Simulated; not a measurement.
**Ra₂Si in the antifluorite structure**

Computed with an electronic-structure code (plane waves, PAW, 600 eV cutoff): PBE, scalar-relativistic, no spin polarisation, 8×8×8 k-mesh, Gaussian smearing of 0.05 eV; PAW files: the program's generated set soft_2.

```xyz
3
Lattice="0.0000 4.1025 4.1025 4.1025 0.0000 4.1025 4.1025 4.1025 0.0000" Properties=species:S:1:pos:R:3 pbc="T T T"
Ra    2.0512    2.0512    2.0512
Ra    6.1537    6.1537    6.1537
Si    0.0000    0.0000    0.0000
```

The structure was built from a prototype; whether the compound forms in it isn't claimed.

The geometry was relaxed with PBE and stays fixed; the gap of the first row includes a band path, the others are on their meshes. A negative pressure means that the level wants a smaller cell.

```csv
level,k-mesh,gap (eV),P (GPa),rough cost (core-min)
PBE,8×8×8,metal,0.0,–
PBEsol,8×8×8,metal,-1.2,0.19
LDA,8×8×8,metal,-1.9,0.19
```

Problem. Give the gap and the pressure for r²SCAN (8×8×8).

Solution. Gap 0.08 eV (close to the smearing width), pressure 0.1 GPa; cost roughly 24 core-seconds.

Problem. Give the gap and the pressure for PBE with spin–orbit coupling (8×8×8).

Solution. Gap zero (metallic), pressure -0.2 GPa; cost of the order of 110 core-seconds.

**Why the levels differ.**

To first order a pressure P at this geometry moves the equilibrium volume by ΔV/V ≈ P/B0, with B0 = 19.3 GPa from PBE's equation of state: PBE with spin–orbit coupling −0.17/19.3 = −0.9 %, about 45.6 Å³/atom; r²SCAN 0.11/19.3 = +0.6 %, about 46.3 Å³/atom; PBEsol −1.20/19.3 = −6.2 %, about 43.2 Å³/atom; LDA −1.91/19.3 = −9.9 %, about 41.5 Å³/atom (from 46.03). These are estimates, not relaxations, and those over 6 % overshoot where the cell shrinks, since it stiffens.

The pressures rise from LDA over PBEsol to PBE. The gradient terms favour an uneven density and so weaken the binding; PBEsol's are smaller than PBE's, and LDA has none.

Gaps under 0.15 eV aren't resolved from a metal at this smearing.

A gap on the mesh alone may close between its points.

Pressures are a third of the stress tensor's trace; costs are rough, on shared cores.
